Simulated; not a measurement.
## Nb started on a Y site in rocksalt YN, 64 atoms, charge +1

All numbers come from an electronic-structure code (PAW, plane waves, no spin–orbit coupling) at the single k point (¼, ¼, ¼) without its symmetry partners. The atoms were relaxed with PBEsol in a fixed cell; other functionals are single points on those atoms unless said otherwise. The valence top and gap of the host come from its small cell on a dense mesh, with the band extrema sought between the mesh points, lined up by the mean potential, PBEsol gap 0.07 eV, r²SCAN gap 0.54 eV. The charge correction uses an assumed dielectric constant of 20.

Relaxed structure:

```cif
data_structure
_symmetry_space_group_name_H-M 'P 1'
_symmetry_Int_Tables_number 1
_cell_length_a 9.7129
_cell_length_b 9.7129
_cell_length_c 9.7129
_cell_angle_alpha 90.000
_cell_angle_beta 90.000
_cell_angle_gamma 90.000
_cell_volume 916.32
loop_
_atom_site_label
_atom_site_type_symbol
_atom_site_fract_x
_atom_site_fract_y
_atom_site_fract_z
_atom_site_occupancy
N1 N 0.25071 0.00017 0.99969 1
N2 N 0.25169 0.99933 0.49962 1
N3 N 0.25222 0.50031 0.00033 1
N4 N 0.26009 0.50067 0.49898 1
N5 N 0.74916 0.99976 0.99969 1
N6 N 0.74660 0.99886 0.49971 1
N7 N 0.74732 0.49982 0.99996 1
N8 N 0.72228 0.50013 0.49867 1
N9 N 0.00061 0.25018 0.99978 1
N10 N 0.99974 0.25124 0.49978 1
N11 N 0.00023 0.74849 0.99992 1
N12 N 0.99931 0.74592 0.50000 1
N13 N 0.50074 0.25153 0.00048 1
N14 N 0.50097 0.25817 0.49913 1
N15 N 0.50025 0.74654 0.00023 1
N16 N 0.50050 0.72163 0.49896 1
N17 N 0.99989 0.99933 0.25147 1
N18 N 0.99995 0.99955 0.74969 1
N19 N 0.99934 0.49929 0.25404 1
N20 N 0.99911 0.49956 0.74848 1
N21 N 0.49994 0.99876 0.25390 1
N22 N 0.49997 0.99856 0.74853 1
N23 N 0.50055 0.50000 0.27895 1
N24 N 0.50038 0.50000 0.74279 1
N25 N 0.25190 0.25157 0.24945 1
N26 N 0.25178 0.25147 0.74757 1
N27 N 0.25209 0.74914 0.24925 1
N28 N 0.25180 0.74939 0.74716 1
N29 N 0.74952 0.25181 0.24928 1
N30 N 0.74964 0.25143 0.74720 1
N31 N 0.74966 0.74942 0.24992 1
N32 N 0.74963 0.74930 0.74726 1
Y1 Y 0.00064 0.00025 0.99930 1
Y2 Y 0.00135 0.00097 0.49965 1
Y3 Y 0.00110 0.49982 0.99861 1
Y4 Y 0.00515 0.49965 0.49994 1
Y5 Y 0.50022 0.00086 0.99857 1
Y6 Y 0.50001 0.00503 0.50000 1
Y7 Y 0.50002 0.49958 0.99454 1
Y8 Y 0.25045 0.25003 0.99975 1
Y9 Y 0.25263 0.25202 0.49961 1
Y10 Y 0.25017 0.74976 0.99992 1
Y11 Y 0.25051 0.74859 0.49997 1
Y12 Y 0.75019 0.24978 0.99999 1
Y13 Y 0.74882 0.25017 0.49994 1
Y14 Y 0.75056 0.75007 0.00001 1
Y15 Y 0.75122 0.75071 0.49957 1
Y16 Y 0.25010 0.99979 0.24986 1
Y17 Y 0.25067 0.99983 0.74944 1
Y18 Y 0.24984 0.49981 0.25091 1
Y19 Y 0.25277 0.49983 0.74759 1
Y20 Y 0.75063 0.99996 0.24965 1
Y21 Y 0.75043 0.00007 0.74979 1
Y22 Y 0.75131 0.49979 0.24895 1
Y23 Y 0.74894 0.50027 0.74987 1
Y24 Y 0.00024 0.24965 0.24981 1
Y25 Y 0.00032 0.25028 0.74937 1
Y26 Y 0.00042 0.75027 0.24954 1
Y27 Y 0.00056 0.75004 0.74985 1
Y28 Y 0.50012 0.24942 0.25098 1
Y29 Y 0.50030 0.25233 0.74744 1
Y30 Y 0.50024 0.75109 0.24876 1
Y31 Y 0.50070 0.74863 0.74997 1
Nb1 Nb 0.50754 0.50785 0.49057 1
```

Chemical potentials μ are those of reference phases of the elements at zero temperature by the same functional (the usual solids, diamond for C, grey Sn, and the molecules H2, N2, O2, F2, Cl2, Br2 and S8).

| functional | E(defect) − E(host) − Σ nμ + q·E_VBM (eV) | monopole (eV) | alignment (eV) | formation energy at E_F = VBM (eV) | moment (μB) | wall time, shared host |
| --- | --- | --- | --- | --- | --- | --- |
| PBEsol | 0.72 | 0.11 | 0.13 | 0.96 | 0.7 | 26 s on NVIDIA GB300 (relaxation) |
| r²SCAN | 0.74 | 0.11 | 0.13 | 0.98 | 0.9 | 10 s on NVIDIA GB300 |

Q: How does the monopole term follow by hand for this cubic cell?

A: q²·α·e²/(4πε₀)/(2εL) with the Madelung constant α = 2.837 and e²/4πε₀ = 14.40 eV·Å: 1 × 2.837 × 14.40 / (2 × 20 × 9.713) = 0.11 eV.

The charge may sit partly in a band of the host, at the cell's one k point and not at the band edge; then the formation energy is too high and the charge correction doesn't apply as it stands.

All elements are taken at their own reference at once; growth conditions shift these energies, within the limits that competing phases set.

One k point and a cell of this size can leave errors of several tenths of an eV in such numbers.
